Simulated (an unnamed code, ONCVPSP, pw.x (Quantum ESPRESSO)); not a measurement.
**Equation-of-state test of one ONCV potential (W)**

```json
{
 "Element": "W",
 "Generator": "ONCVPSP 4.0.1.1 (patched build)",
 "Type": "optimised norm-conserving Vanderbilt (ONCV)",
 "Functional": "PBE",
 "Relativity": "scalar-relativistic",
 "Frozen core": "[Kr] 4d10 4f14",
 "Valence charge": "14",
 "Reference configuration": "5s2 5p6 5d4 6s2",
 "Partial waves": "5s+6s: rc 1.60 bohr, ncon 4, nbas 7, qcut 9.5 1/bohr, 3 projectors, debl 1.4 Ha; 5p: rc 1.45 bohr, ncon 4, nbas 7, qcut 8.6 1/bohr, 2 projectors, debl 2.3 Ha; 5d: rc 2.20 bohr, ncon 3, nbas 8, qcut 6.2 1/bohr, 3 projectors, debl 2.8 Ha",
 "Local potential": "polynomial inside 1.25 bohr (lpopt 3, dvloc0 0 Ha)",
 "Core correction": "polynomial model core, fcfact 0.2"
}
```

Crystal test: bcc W in pw.x 7.5, no spin, 14³ k-points, Fermi–Dirac smearing 0.01 Ry, cutoffs 80/320 Ry. The reference is all-electron LAPW (unnamed code) with the same functional, mesh and smearing; V0 and B0 come from Birch–Murnaghan fits to the pressures at five volumes. Errors are pseudo minus all-electron; Δ is the rms difference of the E(V) curves that follow from these fits, minima aligned, over ±6 % about the mean V0. Mesh and smearing are coarse, so the numbers serve the comparison and aren't converged zero-temperature values; the lattice is a test structure that the element need not adopt.

| V (Å³/atom) | P all-electron (GPa) | P pseudo (GPa) |
| --- | --- | --- |
| 15.323 | 17.51 | 13.13 |
| 15.727 | 8.35 | 4.41 |
| 16.130 | 0.30 | -3.26 |
| 16.533 | -6.79 | -10.04 |
| 16.936 | -13.02 | -15.98 |

All-electron: a0 = 3.184 Å (V0 = 16.15 Å³/atom), B0 = 300.6 GPa.

Pseudopotential: mean pressure error (GPa): -3.62; a0 (Å): 3.172; a0 error (%): -0.40; B0 error (%): +0.2; Δ (meV/atom): 12.8.

Problem. At the middle volume, how do free energy and pressure move when the wave cutoff is lowered (ecutrho kept at four times it)?

Solution.

```tsv
cutoff (Ry)	shift of F (meV/atom)	shift of P (GPa)
36	+5752.4	-165.64
48	+1072.0	-54.34
64	+44.9	-4.74
```

The run at the middle volume (104 k-points, 7 iterations) took about 40 s on one core of a shared host (Neoverse-N1, 64 threads, 124 GiB, load 58).
